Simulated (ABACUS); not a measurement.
Runs of ABACUS 3.10.1 on TiP. It takes space group F-43m (No. 216, cubic). Conventional cell: a = 5.551 Å, b = 5.551 Å, c = 5.551 Å, α = 90.00°, β = 90.00°, γ = 90.00°. Ti (site symmetry -43m) is surrounded by 4 P at 2.40 Å. Around P (site symmetry -43m) lie 4 Ti at 2.40 Å. The cell was built by a generator and needn't be a form met in nature.

```csv
task,level,k mesh,threshold of the eigensolver,path,points for each segment of the path,symmetry key,gap on the mesh (eV),pressure (GPa)
single point,TPSS,6 × 6 × 6,-,-,-,1,none,0.0
single point,LDA,6 × 6 × 6,-,-,-,1,none,-4.2
single point,PBEsol,6 × 6 × 6,-,-,-,1,none,(a)
single point,SCAN,6 × 6 × 6,-,-,-,1,none,-1.3
```

Alike in all rows: potentials or basis SG15 ONCV 1.2 PBE, plane waves; no spin polarisation; cell as given; cutoff (eV) 1143; smearing fermi-dirac 0.05 eV.

Problem. Estimate the missing entries.

Solution. (a) -2.5.

Caveats: the potentials were made for another functional, which shifts forces and pressure.

A gap of «none» marks a metal or a gap under the smearing width.

Wall time of the runs with 2 atoms in the input: LDA band structure, 14 s; PBEsol band structure, 16 s; TPSS band structure, 35 s; SCAN band structure, 47 s. They ran on 4 MPI ranks of AMD EPYC 7571. Each time covers all that its run computed. The hosts were shared with other jobs, which can slow a run.
